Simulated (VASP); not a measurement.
A run of VASP 6.6.1 is set up as follows.

The input INCAR:

```
ALGO = Fast
EDIFF = 1E-4
EDIFFG = -0.08
ENCUT = 520
GGA = PE
IBRION = 2
ISIF = 3
ISMEAR = 0
LASPH = T
LCHARG = F
LREAL = F
LWAVE = F
NELM = 60
NSW = 24
PREC = Normal
SIGMA = 0.15
```

The input KPOINTS:

```
k-points
0
Gamma
  6 6 6
```

POSCAR

```
Ti2C
1.0
    0.0000000000      2.6327833100      3.1774129000
    2.6135373300      0.0000000000      3.1774129000
    2.6135373300      2.6327833100      0.0000000000
Ti C
2 1
Direct
    0.2138235000      0.7861765000      0.7861765000
    0.7861765000      0.2138235000      0.2138235000
    0.2500000000      0.2500000000      0.2500000000
```

Potentials or basis: VASP PAW PBE potentials, release 64 (Ti_sv, C).

Launch:

```sh
$ cat potpaw_PBE.64/Ti_sv/POTCAR potpaw_PBE.64/C/POTCAR > POTCAR
$ mpirun -np 1 vasp_std > vasp.out
```

Predict the band gap on the k mesh.

none (metal or under the smearing width).

What does it give for the relaxed cell?

a = 4.166 Å, b = 3.987 Å, c = 3.966 Å, α = 63.17°, β = 58.66°, γ = 58.17°.

What does it give for the space group after relaxing (to 0.05 Å)?

I4/mmm (No. 139).

The path:
```
step  energy change (eV)  largest force (eV/Å)  pressure (GPa)  volume (Å³)
   1              0.0000                3.4810            9.15        43.73
   2             -0.8131                0.2780           -4.51        49.16
   3             -0.8135                0.3539           -4.73        49.13
   4             -0.8733                0.1409            3.12        46.26
   5             -0.8771                0.0249            1.46        46.82
   6             -0.9189                0.3343            0.51        46.55
   7             -0.9277                0.4660            0.31        46.39
   8             -0.9288                0.5077            0.18        46.32
   9             -0.9411                0.0227           -0.38        46.36
  10             -0.9413                0.0495           -0.22        46.36
```

The PBE cell relaxation behind this (3 atoms in its input) took 77 s (wall time) on one MPI rank of Intel Xeon 6975P-C (Granite Rapids). The host was shared with other jobs.
